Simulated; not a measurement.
Level of theory: DFT PBE, scalar-relativistic, plane waves, PAW. Settings: cutoff 420 eV, Γ-centred meshes spaced at most about 0.3 Å⁻¹, and about 0.25 Å⁻¹ or finer for metals (2π included), Gaussian smearing. No spin polarisation.

These are static total energies at zero pressure.

Two relaxed structures of GaTe3S:

A.

Space group Pm-3m (No. 221). a = 5.336 Å, b = 5.336 Å, c = 5.336 Å, α = 90.00°, β = 90.00°, γ = 90.00°
```tsv
atom	site	symmetry	x	y	z
Ga	1a	m-3m	0.0000	0.0000	0.0000
Te	3c	4/mm.m	0.0000	0.5000	0.5000
S	1b	m-3m	0.5000	0.5000	0.5000
```

B.

Space group Pm-3m (No. 221). a = 5.324 Å, b = 5.324 Å, c = 5.324 Å, α = 90.00°, β = 90.00°, γ = 90.00°
```json
{"atom": "Ga", "site": "1a", "symmetry": "m-3m", "x": "0.0000", "y": "0.0000", "z": "0.0000"}
{"atom": "Te", "site": "3d", "symmetry": "4/mm.m", "x": "0.5000", "y": "0.0000", "z": "0.0000"}
{"atom": "S", "site": "1b", "symmetry": "m-3m", "x": "0.5000", "y": "0.5000", "z": "0.5000"}
```

**Question.** Which placement of the atoms is lower in energy, and by how much?

**Answer.** A is lower, by 0.36 eV/atom. The two share one framework of sites and differ in which element sits where. A has the antiperovskite type, space group Pm-3m (No. 221), 30.4 Å³/atom and no gap on its mesh; B has space group Pm-3m (No. 221), 30.2 Å³/atom and no gap. Counting Ga or Te atoms around S (for each partner element, those within 1.25 times its shortest distance or 1.15 times the sum of covalent radii, where it is the nearest in units of that sum or under 1.3; the shortest distance is added where it exceeds 1.18 times the sum of covalent radii), A has S 6 and B has S 12 from 3.8 Å. Even the lower one lies +0.37 eV/atom against the reference forms of the elements (uncorrected), so neither is stable at this level. Both come from invented guesses. The lowest form computed isn't among them: it has space group P4mm (No. 99), 34.2 Å³/atom and lies 227 meV/atom below the best shown.

Spin–orbit coupling, which can matter for Te, is left out. In Pm-3m at 30.4 Å³/atom, Pm-3m at 30.2 Å³/atom an odd number of electrons in the primitive cell allows no gap without spin; a larger cell or a magnetic state could open one. S stands nearly free of neighbours here, and without spin polarisation the energy of such atoms comes out too high.
